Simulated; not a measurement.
Theory: DFT PBE, scalar-relativistic, plane waves, PAW. Cutoff 420 eV, Γ-centred meshes of about 0.25 Å⁻¹ or finer for metals and 0.3 Å⁻¹ for insulators (2π included), Gaussian smearing. No spin polarisation.

This relaxed MgSi₄N₂ cell comes from a structure search over trial cells.

```
CELL_PARAMETERS angstrom
-1.78093 3.29798 4.49499
1.78093 -3.29798 4.49499
1.78093 3.29798 -4.49499
ATOMIC_POSITIONS crystal
Mg 0.00000 0.00000 0.00000
Si 0.49538 0.67817 0.81721
Si 0.50462 0.32183 0.18279
Si 0.86097 0.67817 0.18279
Si 0.13903 0.32183 0.81721
N 0.78869 0.50000 0.28869
N 0.21131 0.50000 0.71131
```

Question: Is this structure dynamically stable?

Answer: As far as tested, yes. The phonons on a 2×2×2 q mesh of the computed 7-atom cell show no imaginary mode. (Phonon run: 10×10×10 k mesh, Gaussian smearing of 0.10 eV.) After random moves of the atoms it relaxes back. The optical modes at Γ run from 87 to 895 cm⁻¹, and the highest mode on the mesh lies at 908 cm⁻¹. Mg has 4 N at 2.26 Å; Si has 1 N at 1.75 Å and 3 Si at 2.37–2.41 Å; N is surrounded by 2 Si at 1.75 Å and 2 Mg at 2.26 Å.

Phonons of metals hang on the k mesh and the smearing.

Wall times, where recorded: PBE cell relaxation (7 atoms), 2.4 min on one thread; PBE phonon run, 24 min on 3 threads. They ran on Arm Neoverse V1. This isn't a like-for-like benchmark. The hosts were shared, so the times are rough. The program was a development build.
